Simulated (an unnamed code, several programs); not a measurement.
Na₃Sb (BiF3 type), relaxed with PBE in the unnamed code (plane waves, PAW): it is cubic, Fm-3m (No. 225); a = 7.531 Å in the conventional setting, 26.69 Å³ an atom. Na is surrounded by 4 Na at 3.26 Å and 4 Sb at 3.26 Å; Na is surrounded by 8 Na at 3.26 Å and 6 Sb at 3.77 Å; Sb is surrounded by 14 Na at 3.26–3.77 Å. The cell was then scaled with its shape and fractional coordinates held. These are computed values for a spin-unpolarised cell that may be hypothetical; none is a measurement.

```csv
V (Å³/atom),E (meV/atom)
25.091,7.59
25.892,1.89
26.693,0.00
28.294,5.51
```

(1) Pass a cubic E = c₀ + c₁u + c₂u² + c₃u³, with u = V − 26.492 Å³, through these points.

(2) Where is the minimum, and what bulk modulus follows?

(3) Predict the energy and the pressure at the withheld volume, 27.493 Å³.

## Answers

(1) c₀ = 0.15, c₁ = -1.251, c₂ = 2.658, c₃ = -0.1730 (meV and Å³).

(2) dE/du = 0 at u = +0.241, so V₀ = 26.73 Å³. B = V₀ d²E/dV² = 26.73 × (2c₂ + 6c₃u) = 26.73 × 5.066 = 135 meV/Å³, and 1 meV/Å³ is 0.16022 GPa: 22 GPa. A third-order Birch-Murnaghan fit to all five points gives 26.74 Å³ and 22 GPa.

(3) With u = +1.001: E ≈ 1.39 meV and P = −dE/dV ≈ -0.57 GPa. The run gives 1.37 meV and, from its stress, -0.57 GPa.

Cost: 5 of the runs behind this (PBE single point; inputs of 4 atoms) took 1 to 1.2 s of wall time each (median 1.1 s), on 2 threads of Arm Neoverse V2. Launch command: `dft run input.yaml --threads 2 --pin off --max-ram 2764MiB --backend cpu --events-out ev --progress --plain --runs-dir out`. The hosts were shared with other jobs. The unnamed code was a development build.
